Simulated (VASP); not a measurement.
**BeTe in VASP: one cell, several levels of theory**

BeTe built on the zincblende prototype, under +3.2 % biaxial strain in the (111) plane, free along [111] is computed at one geometry. Runs: PBE, r2SCAN. The results are then set beside those of the unnamed code for the same cell.

Program: VASP 6.6.1. PAW datasets, plane waves. Calculated at 0 K for a non-magnetic cell.

### 1 The structure to begin with

The cell comes from an earlier relaxation with r2SCAN in another program, then strained, with the atoms relaxed again.

It is trigonal, R3m (No. 160); conventional cell a = 4.127 Å, c = 9.686 Å, 23.81 Å³ an atom. Near Be stand 4 Te at 2.45–2.51 Å; near Te stand 4 Be at 2.45–2.51 Å.

The structure in full:

Space group R3m:H (No. 160). a = 4.127 Å, b = 4.127 Å, c = 9.686 Å, α = 90.00°, β = 90.00°, γ = 120.00°
```csv
atom,site,symmetry,x,y,z
Be,3a,3m,0.3333,0.6667,0.6653
Te,3a,3m,0.3333,0.6667,0.9181
```

### 2 Single point with PBE

The input, INCAR:

```
ENCUT = 520.000000
SIGMA = 0.020000
EDIFF = 1.00e-07
GGA = PE
PREC = Accurate
IBRION = -1
ISIF = 2
ISMEAR = -1
NBANDS = 11
NELM = 120
NSW = 0
LASPH = .TRUE.
LCHARG = .TRUE.
LELF = .TRUE.
LWAVE = .FALSE.
LREAL = .FALSE.
```

The input, KPOINTS:

```
KPOINTS created by Atomic Simulation Environment
0
Gamma
8 8 8
0 0 0
```

The input, KPOINTS_OPT:

```
special points
7
Reciprocal
0.0000000000 0.0000000000 0.0000000000 1
-0.5000000000 -0.5000000000 0.0000000000 1
-0.3750000000 -0.3750000000 0.2500000000 1
-0.3750000000 0.0000000000 0.3750000000 1
0.0000000000 0.0000000000 0.5000000000 1
-0.5000000000 -0.2500000000 0.2500000000 1
0.0000000000 0.5000000000 0.5000000000 1
```

The input, POSCAR:

```
Be Te
 1.0000000000000000
    -0.0812157754000000    2.8367923533999999    2.8367923533999999
     2.8367923533999999   -0.0812157754000000    2.8367923533999999
     2.8367923533999999    2.8367923533999999   -0.0812157754000000
 Be  Te
   1   1
Cartesian
 -0.0077512726149652 -0.0077512726149652 -0.0077512726149652
  1.4058435054649649  1.4058435054649647  1.4058435054649652
```

Potentials: the recommended PBE PAW datasets, 8 valence electrons in the neutral cell.

Run with:

```bash
$ mpirun -np 1 vasp_std
```

Printed to the terminal (iteration lines stand in OSZICAR):

```text
POSCAR found type information on POSCAR BeTe
 POSCAR found :  2 types and       2 ions
 LDA part: xc-table for (Slater+PW92), standard interpolation
 POSCAR, INCAR and KPOINTS ok, starting setup
 FFT: planning ... GRIDC
 FFT: planning ... GRID_SOFT
 FFT: planning ... GRID
 WAVECAR not read
 entering main loop
 Start KPOINTS_OPT (optional k-point list driver)
k-point batch [1-7\7]
```

OSZICAR:

```text
N       E                     dE             d eps       ncg     rms          rms(c)
DAV:   1     0.189853755944E+02    0.18985E+02   -0.32653E+03  1430   0.583E+02
DAV:   2    -0.645426204683E+01   -0.25440E+02   -0.24440E+02  1811   0.898E+01
DAV:   3    -0.766811089329E+01   -0.12138E+01   -0.12111E+01  1853   0.206E+01
DAV:   4    -0.768265932727E+01   -0.14548E-01   -0.14547E-01  1747   0.257E+00
DAV:   5    -0.768293888409E+01   -0.27956E-03   -0.27955E-03  1794   0.343E-01    0.377E+00
DAV:   6    -0.761370130806E+01    0.69238E-01   -0.74888E-02  1661   0.110E+00    0.227E+00
DAV:   7    -0.759162888045E+01    0.22072E-01   -0.78869E-02  1684   0.124E+00    0.367E-01
DAV:   8    -0.759244765368E+01   -0.81877E-03   -0.50557E-03  1610   0.402E-01    0.850E-02
DAV:   9    -0.759266984859E+01   -0.22219E-03   -0.24623E-04  1747   0.940E-02    0.377E-02
DAV:  10    -0.759274950714E+01   -0.79659E-04   -0.98667E-05  1569   0.518E-02    0.150E-02
DAV:  11    -0.759275137076E+01   -0.18636E-05   -0.22184E-06  1883   0.911E-03    0.937E-03
DAV:  12    -0.759275383386E+01   -0.24631E-05   -0.48206E-06  1550   0.121E-02    0.425E-03
DAV:  13    -0.759275385677E+01   -0.22908E-07   -0.46069E-08  1878   0.145E-03
   1 F= -.75927539E+01 E0= -.75927539E+01  d E =-.406101E-11
       N       E                     dE             ncg
DAV:   1     0.147687458465E+04   -0.15835E+04      154
DAV:   2     0.129910843417E+04   -0.17777E+03      210
DAV:   3     0.129253435485E+04   -0.65741E+01      220
DAV:   4     0.129246651666E+04   -0.67838E-01      189
DAV:   5     0.129246494439E+04   -0.15723E-02      198
DAV:   6     0.129246489053E+04   -0.53866E-04      199
DAV:   7     0.129246488883E+04   -0.16965E-05      203
DAV:   8     0.129246488879E+04   -0.41646E-07      194
```

The lines after F= are the extra pass for the points of KPOINTS_OPT, at fixed density; their E is not a total energy.

From OUTCAR:

```text
k-points           NKPTS =     65   k-points in BZ     NKDIM =     65   number of bands    NBANDS=     11

   NELECT =       8.0000    total number of electrons

   dimension x,y,z NGX =    30 NGY =   30 NGZ =   30
   dimension x,y,z NGXF=    60 NGYF=   60 NGZF=   60

  energy-cutoff  :      520.00
  volume of cell :       47.62
      direct lattice vectors                 reciprocal lattice vectors
    -0.081215775  2.836792353  2.836792353    -0.168861317  0.173838208  0.173838208
     2.836792353 -0.081215775  2.836792353     0.173838208 -0.168861317  0.173838208
     2.836792353  2.836792353 -0.081215775     0.173838208  0.173838208 -0.168861317

 k-points in reciprocal lattice and weights: KPOINTS created by Atomic Simulation Env
   0.00000000  0.00000000  0.00000000       0.002
   0.12500000 -0.00000000 -0.00000000       0.012
   0.25000000 -0.00000000 -0.00000000       0.012
   0.37500000 -0.00000000 -0.00000000       0.012
   0.50000000 -0.00000000 -0.00000000       0.006
   0.12500000  0.12500000 -0.00000000       0.012
   0.25000000  0.12500000 -0.00000000       0.023
   0.37500000  0.12500000 -0.00000000       0.023
[... 57 more k-points ...]

 E-fermi :   4.9575

 k-point     1 :       0.0000    0.0000    0.0000
  band No.  band energies     occupation
      1      -7.4912      2.00000
      2       4.3230      2.00000
      3       4.3230      2.00000
      4       4.5613      2.00000
      5       7.5954      0.00000
      6       7.9317      0.00000
      7       7.9317      0.00000
      8       8.5161      0.00000
      9      12.6472      0.00000
     10      14.5247      0.00000
     11      14.5247      0.00000

 k-point     2 :       0.1250   -0.0000   -0.0000
  band No.  band energies     occupation
      1      -7.3611      2.00000
      2       3.1041      2.00000
      3       4.1371      2.00000
      4       4.3246      2.00000
      5       7.7855      0.00000
      6       8.2358      0.00000
      7       8.5933      0.00000
      8       9.1610      0.00000
      9      13.0349      0.00000
     10      13.6068      0.00000
     11      13.8369      0.00000

 k-point     3 :       0.2500   -0.0000   -0.0000
  band No.  band energies     occupation
      1      -7.0061      2.00000
      2       1.2506      2.00000
      3       3.7805      2.00000
      4       3.9199      2.00000
      5       7.6356      0.00000
      6       8.7546      0.00000
      7       9.0500      0.00000
      8      11.0591      0.00000
      9      13.2249      0.00000
     10      13.3406      0.00000
     11      13.7465      0.00000

 k-point     4 :       0.3750   -0.0000   -0.0000
  band No.  band energies     occupation
      1      -6.5658      2.00000
      2      -0.1855      2.00000
      3       3.5012      2.00000
      4       3.6032      2.00000
      5       7.4688      0.00000
      6       8.9512      0.00000
      7       9.2039      0.00000
      8      12.2113      0.00000
      9      13.7224      0.00000
     10      14.0380      0.00000
     11      14.8359      0.00000

 k-point     5 :       0.5000   -0.0000   -0.0000
  band No.  band energies     occupation
      1      -6.3433      2.00000
      2      -0.7499      2.00000
      3       3.4003      2.00000
      4       3.4883      2.00000
      5       7.4055      0.00000
      6       8.9504      0.00000
      7       9.1965      0.00000
      8      12.2932      0.00000
      9      14.8447      0.00000
     10      15.2314      0.00000
     11      15.8547      0.00000

 k-point     6 :       0.1250    0.1250   -0.0000
  band No.  band energies     occupation
      1      -7.3120      2.00000
      2       3.3187      2.00000
      3       3.7141      2.00000
      4       3.9315      2.00000
      5       7.6803      0.00000
      6       8.5993      0.00000
      7       8.8367      0.00000
      8       9.2371      0.00000
      9      12.4944      0.00000
     10      13.4708      0.00000
     11      14.7542      0.00000

 k-point     7 :       0.2500    0.1250   -0.0000
  band No.  band energies     occupation
      1      -7.0253      2.00000
      2       1.7742      2.00000
      3       3.4378      2.00000
      4       3.5480      2.00000
      5       7.8075      0.00000
      6       8.6343      0.00000
      7       9.6432      0.00000
      8      10.1260      0.00000
      9      12.5956      0.00000
     10      14.0657      0.00000
     11      14.6387      0.00000

 k-point     8 :       0.3750    0.1250   -0.0000
  band No.  band energies     occupation
      1      -6.6009      2.00000
      2       0.2645      2.00000
      3       3.0733      2.00000
      4       3.2337      2.00000
      5       7.9780      0.00000
      6       8.8451      0.00000
      7       9.8858      0.00000
      8      10.6673      0.00000
      9      14.0174      0.00000
     10      14.1768      0.00000
     11      15.3911      0.00000

 k-point     9 :       0.5000    0.1250    0.0000
  band No.  band energies     occupation
      1      -6.2860      2.00000
      2      -0.5655      2.00000
      3       2.7066      2.00000
      4       3.2070      2.00000
      5       7.9698      0.00000
      6       8.9998      0.00000
      7       9.7204      0.00000
      8      11.8734      0.00000
      9      13.9232      0.00000
     10      15.2963      0.00000
     11      16.0368      0.00000

 k-point    10 :      -0.3750    0.1250   -0.0000
  band No.  band energies     occupation
      1      -6.3719      2.00000
      2      -0.3548      2.00000
      3       2.5385      2.00000
      4       3.4345      2.00000
      5       8.0569      0.00000
      6       9.1624      0.00000
      7       9.4882      0.00000
      8      12.2897      0.00000
      9      13.7239      0.00000
     10      14.3196      0.00000
     11      15.5136      0.00000

 k-point    11 :      -0.2500    0.1250   -0.0000
  band No.  band energies     occupation
      1      -6.7685      2.00000
      2       0.7721      2.00000
      3       2.6593      2.00000
      4       3.8366      2.00000
      5       8.2078      0.00000
      6       9.1503      0.00000
      7       9.3125      0.00000
      8      11.1113      0.00000
      9      12.9094      0.00000
     10      13.9445      0.00000
     11      14.8772      0.00000

[... the tables of k-points 12 to 65 left out ...]

  Total       -0.6692508     -0.6692508     -0.6692508      0.3826011      0.3826011      0.3826011
  in kB      -22.5180446    -22.5180446    -22.5180446     12.8732442     12.8732442     12.8732442
  external PRESSURE =     -22.5180446 kB  Pullay stress =       0.0000000 kB

 POSITION                                       TOTAL-FORCE (eV/Angst)
 -----------------------------------------------------------------------------------
      5.58462      5.58462      5.58462        -0.009663     -0.009663     -0.009663
      1.40584      1.40584      1.40584         0.009663      0.009663      0.009663
 -----------------------------------------------------------------------------------
    total drift:                                0.000172      0.000172      0.000172

  FREE ENERGIE OF THE ION-ELECTRON SYSTEM (eV)
  ---------------------------------------------------
  free  energy   TOTEN  =        -7.5927538568 eV

  energy  without entropy=       -7.5927538568  energy(sigma->0) =       -7.59275386
```

Hardware: 1 MPI rank of Intel Xeon 6975P-C, shared host.

The levels at the points of KPOINTS_OPT are read from vasprun.xml.

Levels at the named points, in eV from the top of band v (v: the last filled band by count, c: the next):

```csv
point,v−1,v,c,c+1
Γ,-0.24,0.00,3.03,3.37
X,-2.71,-2.42,1.92,2.64
U,-3.66,-2.32,2.48,5.35
K,-3.73,-2.05,2.80,4.75
L,-1.16,-1.07,2.84,4.39
W,-3.52,-3.07,4.96,5.09
```

Gap with PBE: 1.92 eV, valence top at Γ, conduction bottom at X. Least direct gap: 3.03 eV. The pressure is -2.25 GPa, and the largest force is 0.017 eV/Å, on atom 1 (Be).

The maps below are laid out on this run's own conventional cell (a, b, c = 4.127, 4.127, 9.686 Å).

Density in a lattice plane of the grid's cell (edges 4.13 and 9.69 Å, at 0.333 of the third edge), which holds Be and Te.

Ten even steps from '0' (-0.26 e/Å³) to '9' (0.60 e/Å³):
```
5786433334
5776433334
4554433333
3443333333
3333334433
4334456665
5445698897
5445781078
5434784378
4333589986
3333457764
3333455654
4444454454
5565554455
5666554445
4555443334
4444333333
3443333333
4444333333
5665433333
```
Columns run along the first of these edges and rows up along the second, over one cell in 10 and 20 even steps from the bottom left corner. Atoms in the plane (fractional): Be at (0.67, 0.33), Te at (0.67, 0.58).

ELF in the same plane.

Ten even steps from ' ' (0.01) to '@' (0.92):
```
%%@@@@@@**::    ..==
##@@@@%%++..      ==
++####**--        ::
::====--..          
....::....::--==--..
==::..--**%%%%%%%%##
%%==--##@@@@%%%%@@@@
%%==--##@@%%**++%%@@
##::..++%%%%##**%%%%
==    --##@@@@@@@@%%
..    ..==%%@@@@@@++
::......::==**##++--
********++--    ::++
%%%%%%%%%%**    ==##
%%%%%%%%##**::::++##
**####**++--....::==
--====--::        ..
..::::..            
--====--..        ..
##@@@@%%++..      --
```
Columns run along the first of these edges and rows up along the second, over one cell in 10 and 20 even steps from the bottom left corner. Atoms in the plane (fractional): Be at (0.67, 0.33), Te at (0.67, 0.58).

Both are smooth fields of the valence electrons: close to the nuclei they are not physical.

The highest ELF values outside the cores: 0.93 on the Te–Be line, 1.2 Å from Te.

(Part 1 of 2 ends here.)

Wall-clock times with 2 atoms in the input: PBE single point, 15 s; r2SCAN single point, 60 s. They ran on one MPI rank of Intel Xeon 6975P-C. This isn't a like-for-like benchmark. The machines were shared, so the times are rough.
